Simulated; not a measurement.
Structures of Na3Nb: which is lowest?

Plane-wave DFT with scalar-relativistic PAW potentials, cutoff 420 eV, Γ-centred meshes chosen by cell and gap, Gaussian smearing with energies taken to zero width. Every cell was relaxed (cell and atoms) in a run of its own, within the symmetry of its start. Functional: PBE.

Relaxed structures (starts from databases or built by putting these elements on another compound's sites):
A. Pm-3m, 4 atoms in the computed cell, a = 4.737 Å; sites (symmetry × multiplicity) Na 4/mm.m × 3, Nb m-3m × 1; start: built
B. Fm-3m, 4 atoms in the computed cell, a = 7.555 Å; sites (symmetry × multiplicity) Na -43m × 8 + m-3m × 4, Nb m-3m × 4; start: built
C. I4/mmm, 4 atoms in the computed cell, a = 4.435 Å, c = 10.828 Å; sites (symmetry × multiplicity) Na -4m2 × 4 + 4/mmm × 2, Nb 4/mmm × 2; start: built

Question: Rank them by energy. Could pressure change the order?

Answer:
| structure | group | E − E(lowest) (meV/atom) | V (Å³/atom) | gap on mesh (eV) |
| --- | --- | --- | --- | --- |
| A | Pm-3m | 0.0 | 26.58 | 0.00 |
| C | I4/mmm | 9.5 | 26.62 | 0.00 |
| B | Fm-3m | 42 | 26.95 | 0.00 |

A is lowest, 10 meV/atom under C. The two lowest differ in volume by under 3 %, too little for a first-order estimate of what pressure does to that pair (other pairs aren't weighed here); with rigid cells even 3 % in favour of the higher one would need about 2 GPa. Other structures may lie lower than all of these, and vibrations aren't counted.

Time and hardware: 3 timed runs behind this (PBE cell relaxation; inputs of 4 atoms) needed 12 to 56 s of wall time each, on one thread of Intel Xeon 6975P-C (Granite Rapids). Launch command: `dft run input.yaml --threads 1 --pin off --max-ram 2560MiB --backend cpu --events-out ev --progress --plain --runs-dir out`. The hosts were shared, and the program was a development build.
